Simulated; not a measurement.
Sr3CaF8 on the sites of the fluorite structure (relaxed group Cmmm) was relaxed with 3 functionals in a plane-wave code, cell and atoms free, the symmetry of the start kept (meshes: PBE 4×4×6, r2SCAN 4×4×6, PBEsol 4×4×6). All values are calculated for a non-magnetic cell, which may be hypothetical.

The r2SCAN result:
Space group Cmmm (No. 65). a = 8.057 Å, b = 11.422 Å, c = 4.036 Å, α = 90.00°, β = 90.00°, γ = 90.00°

| atom | site | symmetry | x | y | z |
| --- | --- | --- | --- | --- | --- |
| Sr | 2a | mmm | 0.0000 | 0.0000 | 0.0000 |
| F | 4j | m2m | 0.5000 | 0.1184 | 0.5000 |
| F | 4j | m2m | 0.5000 | 0.3744 | 0.5000 |
| Sr | 4f | ..2/m | 0.2500 | 0.7500 | 0.5000 |
| F | 8p | ..m | 0.7411 | 0.8781 | 0.0000 |
| Ca | 2b | mmm | 0.5000 | 0.0000 | 0.0000 |

The symmetry is Cmmm (No. 65, orthorhombic); conventional cell a = 8.057 Å, b = 11.422 Å, c = 4.036 Å, 15.48 Å³ an atom. Around Sr lie 8 F at 2.48–2.51 Å; around F lie 2 Ca at 2.43 Å and 2 Sr at 2.51 Å; around F lie 4 Sr at 2.46–2.48 Å; around Sr lie 8 F at 2.46–2.51 Å; around F lie 1 Ca at 2.39 Å and 3 Sr at 2.49–2.51 Å; around Ca lie 8 F at 2.39–2.43 Å.

**Question.** Order the functionals by the relaxed volume, smallest first.
A. PBE
B. r2SCAN
C. PBEsol

**Answer.** C (15.25 Å³/atom), B (15.48 Å³/atom), A (16.04 Å³/atom).

**Question.** How does the cell change with PBEsol?

**Answer.** a = 8.017 Å, b = 11.364 Å, c = 4.017 Å; the volume differs by -1.5 % from r2SCAN's. Around Sr lie 8 F at 2.46–2.49 Å; around F lie 2 Ca at 2.42 Å and 2 Sr at 2.50 Å; around F lie 4 Sr at 2.45–2.46 Å (further sites aren't listed).

**Question.** What lattice does PBE give?

**Answer.** a = 8.153 Å, b = 11.555 Å, c = 4.086 Å; the volume differs by +3.6 % from r2SCAN's. Sr is surrounded by 8 F at 2.51–2.54 Å; F is surrounded by 2 Ca at 2.46 Å and 2 Sr at 2.54 Å; F is surrounded by 4 Sr at 2.49–2.51 Å (further sites aren't listed).

**Question.** Held at the r2SCAN cell, what mean stress does PBE find, and does its sign point to its own minimum?

**Answer.** Yes. PBE +2.61 GPa, and its relaxed volume is +3.6 % from r2SCAN's. Compression counts positive, so a positive stress asks for a larger cell.

Wall-clock times with 12 atoms in the input: PBEsol relaxation, 15 s; PBE band structure, 18 s; PBE relaxation, 19 s; r2SCAN relaxation, 26 s. They ran on one NVIDIA H100 GPU, with 2 threads of AMD EPYC 7R13 (Zen 3). The times give a sense of scale, and aren't a controlled comparison. The hosts were shared, so the times are rough. The program was a development build.
